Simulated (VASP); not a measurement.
# PrS in VASP: the effect of starting spin order

PrS:

```
Pr S
1.0
     0.00000    3.40340    3.40340
     3.40340    0.00000    3.40340
     3.40340    3.40340    0.00000
Pr S
2 2
Direct
  0.00000 0.00000 0.00000
  0.50000 0.50000 0.50000
  0.25000 0.25000 0.25000
  0.75000 0.75000 0.75000
```

The cell comes from a database or a generator and needn't be the stable form of this composition.

Alike in all runs:

| Quantity | Value |
| --- | --- |
| Program | VASP 6.6.1 |
| Task | single point |
| Functional | PBE |
| Potentials or basis | VASP PAW PBE potentials, release 64 (Pr, S) |
| Cutoff | 520 eV |
| k mesh | 5 × 5 × 5 |
| Occupations | fermi-dirac, width 0.05 eV |

| starting spin order | energy over the lowest run (meV/atom) | pressure (GPa) | final net moment (μB) | final largest site moment (μB) |
| --- | --- | --- | --- | --- |
| non-magnetic | 396.5 | 4.0 | 0.00 | 0.00 |
| ferromagnetic | 0.0 | 9.1 | 5.60 | 2.31 |
| antiferromagnetic | 99.0 | 9.0 | 0.00 | 1.98 |
| ferrimagnetic | ? | ? | ? | ? |
| random collinear | 99.0 | 9.0 | 0.00 | 1.98 |

Question: What does the run with starting spin order ferrimagnetic give?

Answer: Energy over the lowest run 51.4 meV/atom; pressure 9.0 GPa; final net moment 5.59 μB; final largest site moment 2.29 μB.

Caveats: the magnetic or orbital state may not be the lowest (some runs).

Run times: 5 timed runs behind this (PBE single point; inputs of 4 atoms) needed 2.4 to 14 min of wall time each (median 3.5 min), on one MPI rank of AMD EPYC 7R13 (Zen 3). Launch command: `mpirun -np 1 vasp_std > vasp.out`. The hosts were shared, so the times are rough.
